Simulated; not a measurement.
Computed with an electronic-structure code, DFT PBE, scalar-relativistic, plane waves, PAW. All cells share a 420 eV cutoff and Γ-centred k meshes spaced at most about 0.3 Å⁻¹ (about 0.25 or finer for metals, 2π included). No spin polarisation.

All energies are static (0 K, no zero-point motion).

Two relaxed structures of SiAs5:

A.

```
Si As
1.0
     5.13364    0.00000    0.00000
    -2.56682    4.44586    0.00000
     0.00000    0.00000    5.09626
Si As
1 5
Cartesian
  0.0000 0.0000 2.5481
  3.6470 0.0000 0.0000
  -1.8235 3.1584 0.0000
  0.7433 1.2875 0.0000
  0.0000 2.9639 2.5481
  2.5668 1.4820 2.5481
```

B.

```
Si As
1.0
     3.00380    0.00000    0.00000
    -1.50190    2.60136    0.00000
     0.00000    0.00000   14.61622
Si As
1 5
Direct
  0.66667 0.33333 0.00000
  0.00000 0.00000 0.85756
  0.66667 0.33333 0.65895
  0.00000 0.00000 0.50000
  0.66667 0.33333 0.34105
  0.00000 0.00000 0.14244
```

Question: Which is lower in energy, and by how much?

Answer: A is lower, by 14 meV/atom. A has Si and As ordered on hcp sites, space group P-62m (No. 189), 19.4 Å³/atom and no gap on its mesh; B has Si and As ordered on hcp sites, space group P-6m2 (No. 187), 19.0 Å³/atom and no gap. Counting As atoms around Si (those within 1.25 times the shortest such distance or 1.15 times the sum of covalent radii; the shortest distance is added where it is long for a bond), A has Si 12 from 3.0 Å and B has Si 6. A holds As–As units of three or more atoms (shortest 2.57 Å); in B the shortest As–As distance is 2.90 Å, near bonding range too. Even the lower one lies +0.50 eV/atom against the reference forms of the elements (uncorrected), so neither is stable at this level. In A, Si is surrounded by 12 As at 2.95–2.96 Å; around As on a site of symmetry m2m lie 2 As at 2.57 Å, 2 Si at 2.95 Å and 8 As at 3.14–3.18 Å; As on a site of symmetry -6 has 3 Si at 2.96 Å and 9 As at 2.96–3.14 Å. In B, Si has 6 As at 2.71 Å and 6 Si at 3.00 Å; around As on a site of symmetry 3m lie 3 Si at 2.71 Å, 6 As at 3.00 Å and 3 As at 3.38 Å; As on a second site of symmetry 3m has 9 As at 2.90–3.00 Å and 3 As at 3.38 Å; 1 more site not described. Both come from invented guesses.

The k mesh leaves some 4 meV/atom of noise in the energy of each metallic cell. Weakly bound directions are ill-defined at this level, which has no dispersion term (P-6m2), and this can change margins and order among such cells. In P-62m, P-6m2 an odd number of electrons in the primitive cell allows no gap without spin; a larger cell or a magnetic state could open one. Cells relaxed within their symmetry can be saddle points.

The small preference for A probably reflects a partial return to covalent As–As bonding. Its coordinates show part of the arsenic gathered into triangles with 2.57 Å edges, close to a normal single bond, whereas the shortest As–As contacts in B are stretched to 2.90 Å. B has the closer Si–As contacts, 2.71 Å against 2.95 Å, but even these are long for a two-centre bond. The two arrangements thus trade one kind of bonding for the other, which would explain why they end up so close in energy.

The much larger penalty of +0.50 eV/atom relative to the elements has a clear chemical origin. Silicon favours tetrahedral bonding, and arsenic favours pyramidal bonding with a stereochemically active lone pair. Dense, hcp-like packing suits neither, spreading the valence electrons over many long contacts instead of a few strong, directed bonds. The result therefore counts against these two packings, not against the composition SiAs5 itself, for which open networks with tetrahedral Si and pyramidal As would be the more natural candidates.
